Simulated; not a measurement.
The calculation used an electronic-structure code, DFT PBE, scalar-relativistic, plane waves, PAW. All cells share a 420 eV cutoff and Γ-centred k meshes spaced about 0.3 Å⁻¹ or finer (0.25 for metals, 2π included). No spin polarisation.

These are static total energies at zero pressure.

Two relaxed structures of Na₄ICl₃:

A.

```cif
data_structure
_symmetry_space_group_name_H-M 'Pmmm'
_symmetry_Int_Tables_number 47
_cell_length_a 4.1722
_cell_length_b 5.9828
_cell_length_c 8.4135
_cell_angle_alpha 90.000
_cell_angle_beta 90.000
_cell_angle_gamma 90.000
_cell_volume 210.02
loop_
_atom_site_label
_atom_site_type_symbol
_atom_site_symmetry_multiplicity
_atom_site_Wyckoff_symbol
_atom_site_fract_x
_atom_site_fract_y
_atom_site_fract_z
_atom_site_occupancy
Na1 Na 1 g 0.00000 0.50000 0.50000 1
Na2 Na 1 e 0.00000 0.50000 0.00000 1
Na3 Na 2 s 0.50000 0.00000 0.77839 1
I1 I 1 c 0.00000 0.00000 0.50000 1
Cl1 Cl 1 a 0.00000 0.00000 0.00000 1
Cl2 Cl 2 t 0.50000 0.50000 0.76164 1
```

B.

```cif
data_structure
_symmetry_space_group_name_H-M 'Cmmm'
_symmetry_Int_Tables_number 65
_cell_length_a 8.3923
_cell_length_b 11.8442
_cell_length_c 4.1993
_cell_angle_alpha 90.000
_cell_angle_beta 90.000
_cell_angle_gamma 90.000
_cell_volume 417.41
loop_
_atom_site_label
_atom_site_type_symbol
_atom_site_symmetry_multiplicity
_atom_site_Wyckoff_symbol
_atom_site_fract_x
_atom_site_fract_y
_atom_site_fract_z
_atom_site_occupancy
Na1 Na 4 i 0.50000 0.25995 0.00000 1
Na2 Na 4 h 0.77070 0.00000 0.50000 1
I1 I 2 b 0.50000 0.00000 0.00000 1
Cl1 Cl 4 f 0.25000 0.75000 0.50000 1
Cl2 Cl 2 a 0.00000 0.00000 0.00000 1
```

Question: Which would you expect to be lower, and how large is the difference?

Answer: They are level within the accuracy (under 1 meV/atom apart). A has I and Cl ordered on rock salt sites, space group Pmmm (No. 47), 26.3 Å³/atom and a gap of 3.64 eV on its mesh; B has I and Cl ordered on rock salt sites, space group Cmmm (No. 65), 26.1 Å³/atom and a gap of 3.50 eV. Counting Cl or I atoms around Na (for each partner element, those within 1.25 times its shortest distance or 1.15 times the sum of covalent radii, where it is the nearest in units of that sum or under 1.3; a plus sign parts groups by distance over the sum of covalent radii; a slash parts the counts of unlike sites), A has Na 2+4/6 and B has Na 6. In A, Na on a site of symmetry mmm has 2 I at 2.99 Å and 4 Cl at 3.03 Å; I has 6 Na at 2.99–3.14 Å; around Cl on a site of symmetry mmm lie 4 Na at 2.80 Å and 2 Na at 2.99 Å; 3 more sites not described. In B, Na on a site of symmetry m2m has 5 Cl at 2.84–2.97 Å and 1 I at 3.08 Å; around I lie 6 Na at 3.08–3.09 Å; Cl on a site of symmetry 2/m has 6 Na at 2.97 Å; 2 more sites not described. Both come from trial cells of a structure search.

Spin–orbit coupling, which can matter for I, is left out. Kohn–Sham gaps at this level usually fall short of measured ones. The missing spin–orbit coupling can work the other way here. With atoms moved at random, A and B came back.

Wall-clock times, where recorded: PBE cell relaxation (2 runs, 8 atoms), 2.4 to 7 min each on one thread; PBE phonon run, 26 min on 3 threads. They ran on AMD EPYC (Zen 3). Launch command of the longest: `dft run input.yaml --threads 3 --pin off --max-ram 7680MiB --backend cpu --events-out ev --progress --plain --runs-dir out`. This isn't a like-for-like benchmark. The hosts were shared with other jobs. The program was a development build.
